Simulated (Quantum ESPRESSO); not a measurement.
## LiF (Griceite): zone-centre phonons

Aim: the zone-centre modes of LiF (Griceite).

Method: DFT LDA, scalar-relativistic, plane waves, PseudoDojo norm-conserving pseudopotentials, in Quantum ESPRESSO 7.5.

## (1) The structure

The structure is cubic, space group Fm-3m (No. 225). Conventional cell: a = 4.028 Å, b = 4.028 Å, c = 4.028 Å, α = 90.00°, β = 90.00°, γ = 90.00°. Li has 6 F at 2.01 Å nearest. F has 6 Li at 2.01 Å nearest. Farther neighbours and most contacts between anions are not listed.

## (2) A first look

A cheap run with smearing and empty bands tells whether the crystal has a gap, which decides between fixed occupations and smearing later on.

Input file probe.in:

```
&CONTROL
  calculation = 'scf'
  prefix      = 'x'
  outdir      = './tmp'
  pseudo_dir  = './pseudo'
  tprnfor     = .true.
  tstress     = .true.
  verbosity   = 'high'
/
&SYSTEM
  ibrav       = 2
  celldm(1)   = 7.61181683
  nat         = 2
  ntyp        = 2
  ecutwfc     = 92.0
  occupations = 'smearing'
  smearing    = 'gaussian'
  degauss     = 0.01
/
&ELECTRONS
  conv_thr         = 1.0d-07
  mixing_beta      = 0.7
  electron_maxstep = 100
/
ATOMIC_SPECIES
 Li      6.9400  Li.upf
 F      18.9984  F.upf
ATOMIC_POSITIONS crystal
 Li     0.000000000   0.000000000   0.000000000
 F      0.500000000   0.500000000   0.500000000
K_POINTS automatic
 8 8 8 0 0 0
```

Launch:

```console
$ OMP_NUM_THREADS=1 mpirun -n 4 pw.x -nk 4 -in probe.in > probe.out
```

What it wrote:

```text
[banners, grids, parts of the stress and lines that vanish by symmetry left out]
Program PWSCF v.7.5
     bravais-lattice index     =            2
     lattice parameter (alat)  =       7.6118  a.u.
[...]
kinetic-energy cutoff     =      92.0000  Ry
     charge density cutoff     =     368.0000  Ry
     scf convergence threshold =      1.0E-07
[...]
Exchange-correlation= SLA  PW   NOGX NOGC
                           (   1   4   0   0   0   0   0)
[...]
48 Sym. Ops., with inversion, found
[...]
(     0          1          0      )
                  (     0          0          1      )
[...]
(  0.0000000  1.0000000  0.0000000 )
                  (  0.0000000  0.0000000  1.0000000 )
[...]
(     1          0         -1      )
                  (     0          0         -1      )
[...]
(  0.0000000 -1.0000000  0.0000000 )
[...]
(     0          1         -1      )
                  (     0          1          0      )
[...]
( -1.0000000  0.0000000  0.0000000 )
                  (  0.0000000  1.0000000  0.0000000 )
[...]
number of k points=    29  Gaussian smearing, width (Ry)=  0.0100
[...]
End of self-consistent calculation
[...]
the Fermi energy is     4.7654 ev
!    total energy              =     -63.66079766 Ry
[...]
convergence has been achieved in   7 iterations
[...]
atom    1 type  1   force =    -0.00000000   -0.00000000   -0.00000000
     atom    2 type  2   force =     0.00000000    0.00000000    0.00000000
[...]
Total force =     0.000000     Total SCF correction =     0.000000
[...]
total   stress  (Ry/bohr**3)                   (kbar)     P=      -66.98
[...]
XML data file, charge density, pseudopotentials, collected wavefunctions

   JOB DONE.
```

Wall time 2.3 s (4 MPI ranks of Intel Xeon Platinum 8375C at 2.90GHz (Ice Lake), shared host).

Numbers from this step:

```yaml
volume_per_atom: 8.169 Å³
pressure: -6.698 GPa
gap_on_the_k_mesh: 8.864 eV
```

A gap of 8.9 eV opens on this mesh, so the crystal is taken as an insulator; the start stands at -6.7 GPa.

## (3) Relaxation

The relaxation runs at a cutoff a fifth above that of the response, since stress converges more slowly with the basis than frequencies do. Forces and stress are brought to rest with tight thresholds.

Input file relax.in:

```
&CONTROL
  calculation   = 'vc-relax'
  prefix        = 'x'
  outdir        = './tmp'
  pseudo_dir    = './pseudo'
  tprnfor       = .true.
  tstress       = .true.
  forc_conv_thr = 2.0d-05
  etot_conv_thr = 1.0d-07
  nstep         = 40
/
&SYSTEM
  ibrav       = 2
  celldm(1)   = 7.61181683
  nat         = 2
  ntyp        = 2
  ecutwfc     = 110
  occupations = 'fixed'
  nbnd        = 7
/
&ELECTRONS
  conv_thr         = 1.0d-11
  mixing_beta      = 0.7
  electron_maxstep = 100
/
&IONS
/
&CELL
  press_conv_thr = 0.2
/
ATOMIC_SPECIES
 Li      6.9400  Li.upf
 F      18.9984  F.upf
ATOMIC_POSITIONS crystal
 Li     0.000000000   0.000000000   0.000000000
 F      0.500000000   0.500000000   0.500000000
K_POINTS automatic
 10 10 10 0 0 0
```

Launch:

```console
$ OMP_NUM_THREADS=1 mpirun -n 4 pw.x -nk 4 -in relax.in > relax.out
```

What it wrote:

```text
[banners, grids, parts of the stress and lines that vanish by symmetry left out]
[banner, memory and clock lines left out]
Program PWSCF v.7.5

[...]
kinetic-energy cutoff     =     110.0000  Ry
     charge density cutoff     =     440.0000  Ry
     scf convergence threshold =      1.0E-11
[...]
energy convergence thresh.=      1.0E-07
     force convergence thresh. =      2.0E-05
     press convergence thresh. =      2.0E-01
     Exchange-correlation= SLA  PW   NOGX NOGC
                           (   1   4   0   0   0   0   0)
[...]
48 Sym. Ops., with inversion, found
[...]
number of k points=    47
[...]
End of self-consistent calculation
[...]
highest occupied, lowest unoccupied level (ev):     0.5007    9.3649
!    total energy              =     -63.66082036 Ry
[...]
convergence has been achieved in   8 iterations
[...]
atom    1 type  1   force =     0.00000000    0.00000000    0.00000000
     atom    2 type  2   force =     0.00000000    0.00000000    0.00000000
     Total force =     0.000000     Total SCF correction =     0.000000
[...]
total   stress  (Ry/bohr**3)                   (kbar)     P=      -66.45
[...]
number of bfgs steps    =   0
[...]
CELL_PARAMETERS (alat=  7.61181683)
[...]
ATOMIC_POSITIONS (crystal)
Li              -0.0000000000        0.0000000000       -0.0000000000
F                0.5000000000        0.5000000000        0.5000000000
[...]
New effective cutoffs (rho, wfc):  448.88  112.50
[...]
End of self-consistent calculation
[...]
highest occupied, lowest unoccupied level (ev):     0.7772    9.9549
!    total energy              =     -63.66223191 Ry
[...]
convergence has been achieved in   6 iterations
[...]
atom    1 type  1   force =     0.00000000   -0.00000000    0.00000000
     atom    2 type  2   force =     0.00000000    0.00000000   -0.00000000
     Total force =     0.000000     Total SCF correction =     0.000000
[...]
total   stress  (Ry/bohr**3)                   (kbar)     P=      -45.29
[...]
number of bfgs steps    =   1
[...]
CELL_PARAMETERS (alat=  7.61181683)
[...]
ATOMIC_POSITIONS (crystal)
Li              -0.0000000000        0.0000000000       -0.0000000000
F                0.5000000000        0.5000000000        0.5000000000
[...]
New effective cutoffs (rho, wfc):  464.67  116.46
[...]
End of self-consistent calculation
[...]
highest occupied, lowest unoccupied level (ev):     1.2214   10.9038
!    total energy              =     -63.66320715 Ry
[...]
convergence has been achieved in   7 iterations
[...]
atom    1 type  1   force =     0.00000000    0.00000000    0.00000000
     atom    2 type  2   force =     0.00000000    0.00000000    0.00000000
     Total force =     0.000000     Total SCF correction =     0.000000
[...]
total   stress  (Ry/bohr**3)                   (kbar)     P=       -6.16
[...]
number of bfgs steps    =   2
[...]
CELL_PARAMETERS (alat=  7.61181683)
[...]
ATOMIC_POSITIONS (crystal)
[...]
New effective cutoffs (rho, wfc):  467.13  117.07
[...]
End of self-consistent calculation
[...]
highest occupied, lowest unoccupied level (ev):     1.2918   11.0544
!    total energy              =     -63.66322226 Ry
[...]
convergence has been achieved in   8 iterations
[...]
atom    1 type  1   force =     0.00000000    0.00000000    0.00000000
     atom    2 type  2   force =     0.00000000    0.00000000    0.00000000
     Total force =     0.000000     Total SCF correction =     0.000000
[...]
total   stress  (Ry/bohr**3)                   (kbar)     P=        0.64
[...]
number of bfgs steps    =   3
[...]
CELL_PARAMETERS (alat=  7.61181683)
[...]
ATOMIC_POSITIONS (crystal)
[...]
New effective cutoffs (rho, wfc):  466.90  117.01
[...]
End of self-consistent calculation
[...]
highest occupied, lowest unoccupied level (ev):     1.2852   11.0403
!    total energy              =     -63.66322242 Ry
[...]
convergence has been achieved in   5 iterations
[...]
atom    1 type  1   force =     0.00000000   -0.00000000   -0.00000000
     atom    2 type  2   force =     0.00000000   -0.00000000    0.00000000
     Total force =     0.000000     Total SCF correction =     0.000000
[...]
total   stress  (Ry/bohr**3)                   (kbar)     P=       -0.01
[...]
number of bfgs steps    =   4
[...]
small trust_radius: resetting bfgs history
[...]
CELL_PARAMETERS (alat=  7.61181683)
[...]
ATOMIC_POSITIONS (crystal)
[...]
New effective cutoffs (rho, wfc):  466.90  117.02
[...]
End of self-consistent calculation
[...]
highest occupied, lowest unoccupied level (ev):     1.2852   11.0403
!    total energy              =     -63.66322242 Ry
[...]
convergence has been achieved in   2 iterations
[...]
atom    1 type  1   force =     0.00000000    0.00000000    0.00000000
     atom    2 type  2   force =    -0.00000000   -0.00000000   -0.00000000
     Total force =     0.000000     Total SCF correction =     0.000000
[...]
total   stress  (Ry/bohr**3)                   (kbar)     P=       -0.00
[...]
bfgs converged in   6 scf cycles and   5 bfgs steps
[...]
End of BFGS Geometry Optimization
     Final enthalpy           =     -63.6632224234 Ry
     File ./tmp/x.bfgs deleted, as requested
[...]
CELL_PARAMETERS (alat=  7.61181683)
[...]
ATOMIC_POSITIONS (crystal)
Li              -0.0000000000        0.0000000000       -0.0000000000
F                0.5000000000        0.5000000000        0.5000000000
[...]
Final scf calculation at the relaxed structure.
[...]
kinetic-energy cutoff     =     110.0000  Ry
     charge density cutoff     =     440.0000  Ry
     scf convergence threshold =      1.0E-13
[...]
press convergence thresh. =      2.0E-01
     Exchange-correlation= SLA  PW   NOGX NOGC
                           (   1   4   0   0   0   0   0)
[...]
48 Sym. Ops., with inversion, found
[...]
number of k points=    47
[...]
c_bands:  1 eigenvalues not converged
[...]
End of self-consistent calculation
[...]
highest occupied, lowest unoccupied level (ev):     1.2852   11.0403
!    total energy              =     -63.66322067 Ry
[...]
convergence has been achieved in   9 iterations
[...]
atom    1 type  1   force =     0.00000000    0.00000000    0.00000000
     atom    2 type  2   force =     0.00000000    0.00000000    0.00000000
     Total force =     0.000000     Total SCF correction =     0.000000
[...]
total   stress  (Ry/bohr**3)                   (kbar)     P=        0.04
[...]
XML data file, charge density, pseudopotentials, collected wavefunctions
```

Wall time 11 s (4 MPI ranks).

Step by step:

```csv
step,energy less that of the first step (eV),largest force (eV/Å),pressure (GPa),volume (Å³)
1,0.0000,0.0000,-6.65,16.34
2,-0.0192,0.0000,-4.53,15.79
3,-0.0325,0.0000,-0.62,14.99
4,-0.0327,0.0000,0.06,14.87
5,-0.0327,0.0000,0.00,14.89
6,-0.0327,0.0000,0.00,14.89
7,-0.0327,0.0000,0.00,14.89
```

```csv
"conventional cell, symmetrised",before,after,change
a (Å),4.028,3.905,-3.1 %
b (Å),4.028,3.905,-3.1 %
c (Å),4.028,3.905,-3.1 %
volume (Å³/atom),8.17,7.44,-8.9 %
```

Final coordinates:

```
Li F
1.0
    -1.95246    0.00000    1.95246
     0.00000    1.95246    1.95246
    -1.95246    1.95246    0.00000
Li F
1 1
Direct
  0.00000 0.00000 0.00000
  0.50000 0.50000 0.50000
```

The last row of the table of steps is pw.x's closing run on a basis chosen anew for the final cell, so its energy can jump.

Read from the output:

```
volume per atom   : 7.443 Å³
pressure          : 0.004 GPa
gap on the k-mesh : 9.755 eV
```

The volume changes by -8.9 % from the cell with which this run began.

## (4) Self-consistent run for the response

The response is built on this ground state, so it is converged far tighter than an energy would need. With a gap, occupations are fixed, which also allows the response to an electric field.

Input file scf.in:

```
&CONTROL
  calculation = 'scf'
  prefix      = 'x'
  outdir      = './tmp'
  pseudo_dir  = './pseudo'
  tprnfor     = .true.
  tstress     = .true.
/
&SYSTEM
  ibrav       = 2
  celldm(1)   = 7.37922061
  nat         = 2
  ntyp        = 2
  ecutwfc     = 92.0
  occupations = 'fixed'
  nbnd        = 7
/
&ELECTRONS
  conv_thr         = 1.0d-12
  mixing_beta      = 0.7
  electron_maxstep = 100
/
ATOMIC_SPECIES
 Li      6.9400  Li.upf
 F      18.9984  F.upf
ATOMIC_POSITIONS crystal
 Li     0.000000000   0.000000000   0.000000000
 F      0.500000000   0.500000000   0.500000000
K_POINTS automatic
 12 12 12 0 0 0
```

Launch:

```console
$ OMP_NUM_THREADS=1 mpirun -n 4 pw.x -nk 4 -in scf.in > scf.out
```

What it wrote:

```text
[banners, grids, parts of the stress and lines that vanish by symmetry left out]
[banner, memory and clock lines left out]
Program PWSCF v.7.5

[...]
kinetic-energy cutoff     =      92.0000  Ry
     charge density cutoff     =     368.0000  Ry
     scf convergence threshold =      1.0E-12
[...]
Exchange-correlation= SLA  PW   NOGX NOGC
                           (   1   4   0   0   0   0   0)
[...]
48 Sym. Ops., with inversion, found
[...]
number of k points=    72
[...]
End of self-consistent calculation
[...]
highest occupied, lowest unoccupied level (ev):     1.2863   11.0404
!    total energy              =     -63.66319798 Ry
[...]
convergence has been achieved in  10 iterations
[...]
atom    1 type  1   force =     0.00000000    0.00000000    0.00000000
     atom    2 type  2   force =     0.00000000    0.00000000   -0.00000000
     Total force =     0.000000     Total SCF correction =     0.000000
[...]
total   stress  (Ry/bohr**3)                   (kbar)     P=       -0.10
[...]
XML data file, charge density, pseudopotentials, collected wavefunctions
```

Wall time 2.7 s (4 MPI ranks).

This step gave:

```
pressure          : -0.01 GPa
gap on the k-mesh : 9.754 eV
```

The cell stands at -0.01 GPa, close enough for phonons.

(Continued in part 2 of 4.)

[Host names and launcher messages were left out of these logs when they were recorded.]

[Logs are printed without paths, hosts, clocks, repeated set-up lines and the standing remarks that a program may print on its own settings, such as how far it seeks lower states.]

[Hosts, paths, dates, database ids (printed as entryN), source tags and the programs' standing remarks are cut or masked in the printed files.]
